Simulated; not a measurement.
**Energy ranking of La₃O structures**

The calculation used DFT PBE, scalar-relativistic, plane waves, PAW. All cells share a 420 eV cutoff and Γ-centred k meshes spaced at most about 0.3 Å⁻¹ (about 0.25 or finer for metals, 2π included). No spin polarisation.

Formation energies are uncorrected and refer to the elements' standard structures at the same level (O₂ as a molecule).

All energies are static (0 K, no zero-point motion). Larger cells and other orderings weren't all tried, so the list isn't exhaustive. In Im-3m, Pm-3m, Fm-3m, P6/mmm an odd number of electrons in the primitive cell allows no gap without spin; a larger cell or a magnetic state could open one. A magnetic state wasn't ruled out in cells without spin, among them Im-3m, Pm-3m, Fm-3m, P6/mmm.

Invented guesses were relaxed alike, and ends that match in structure were merged. ΔE counts from the first row. Coordination counts La atoms around O (those within 1.25 times the shortest such distance or 1.15 times the sum of covalent radii; a plus sign parts nearer from farther groups; the shortest distance is added where it is long for a bond). The ends were matched against large subsets of the Crystallography Open Database and the Materials Project, so a missing match doesn't prove that a structure is unreported.

```tsv
#	reached from	type and space group	atoms	Å³/atom	coordination	ΔE (meV/atom)	gap on mesh (eV)	in databases
1	K3N type (P6_3/mcm)	P6_3/mcm (No. 193)	8	28.9	O 6	0	0.00	no match
2	Sb3Au type (Im-3m)	Im-3m (No. 229)	4	25.1	O 6	1046	0.00	no match
3	CaTl3 type (Pm-3m)	Pm-3m (No. 221)	4	24.4	O 12 from 3.3 Å	1144	0.00	no match
4	GeMo3 type (Pm-3n)	Pm-3n (No. 223)	8	27.1	O 12 from 3.4 Å	1232	0.00	no match
5	random cell	BiF3 (D0_3), Fm-3m (No. 225)	4	24.2	O 8+6	1339	0.00	no match
6	random cell	P6/mmm (No. 191)	4	26.7	O 12 from 3.5 Å	1489	0.00	no match
```

The lowest: Space group P6_3/mcm (No. 193), hexagonal, a = 6.744 Å, c = 5.876 Å. La is surrounded by 2 O at 2.57 Å and 12 La at 3.62–4.01 Å; around O lie 6 La at 2.57 Å and 2 O at 2.94 Å. Its energy over the elements is −1.28 eV/atom. It lies below the elements, which doesn't yet make it stable against other compounds or structures. An observed structure of this formula, if there is one, may be missing.

```cif
data_structure
_symmetry_space_group_name_H-M 'P 1'
_symmetry_Int_Tables_number 1
_cell_length_a 6.7438
_cell_length_b 6.7438
_cell_length_c 5.8756
_cell_angle_alpha 90.000
_cell_angle_beta 90.000
_cell_angle_gamma 120.000
_cell_volume 231.41
loop_
_atom_site_label
_atom_site_type_symbol
_atom_site_fract_x
_atom_site_fract_y
_atom_site_fract_z
_atom_site_occupancy
La1 La 0.31350 0.00000 0.25000 1
La2 La 0.31350 0.31350 0.75000 1
La3 La 0.00000 0.31350 0.25000 1
La4 La 0.68650 0.00000 0.75000 1
La5 La 0.68650 0.68650 0.25000 1
La6 La 0.00000 0.68650 0.75000 1
O1 O 0.00000 0.00000 0.00000 1
O2 O 0.00000 0.00000 0.50000 1
```

The second: Space group Im-3m (No. 229), cubic, a = 5.853 Å. La is surrounded by 2 O at 2.93 Å, 4 La at 2.93 Å, 4 O at 4.14 Å and 8 La at 4.14 Å; O is surrounded by 6 La at 2.93 Å. Counting La atoms around O, the first and the second both have O 6. Cells relaxed within their symmetry can be saddle points. Some types were kept out of the candidates beforehand, so the set may lack a known form.
